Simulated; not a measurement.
**Os, diamond: geometry optimisation**

All numbers below come from an electronic-structure code, DFT, BLYP, plane waves (420 eV) with PAW, scalar-relativistic. (PAW data from PBE, frozen cores regenerated.)

k-point mesh 10×10×10, Fermi-Dirac smearing 0.1 eV, no spin polarisation. Cell and atoms relax.

Starting structure:

```
Os
1.0
     0.00000    2.66317    2.66317
     2.66317    0.00000    2.66317
     2.66317    2.66317    0.00000
Os
2
Direct
  0.12500 0.12500 0.12500
  0.87500 0.87500 0.87500
```

Question: What cell does the relaxation end in?

Answer: Fd-3m with a = 5.631 Å; 22.32 Å³ per atom against 18.89 at the start (18.2 %).

Question: How much energy does the relaxation gain?

Answer: 411.1 meV per atom.

The BLYP relaxation behind this (2 atoms in its input) took 5.2 s of wall time on 2 threads of Arm Neoverse V2. The host was shared with other jobs. The program was a development build.
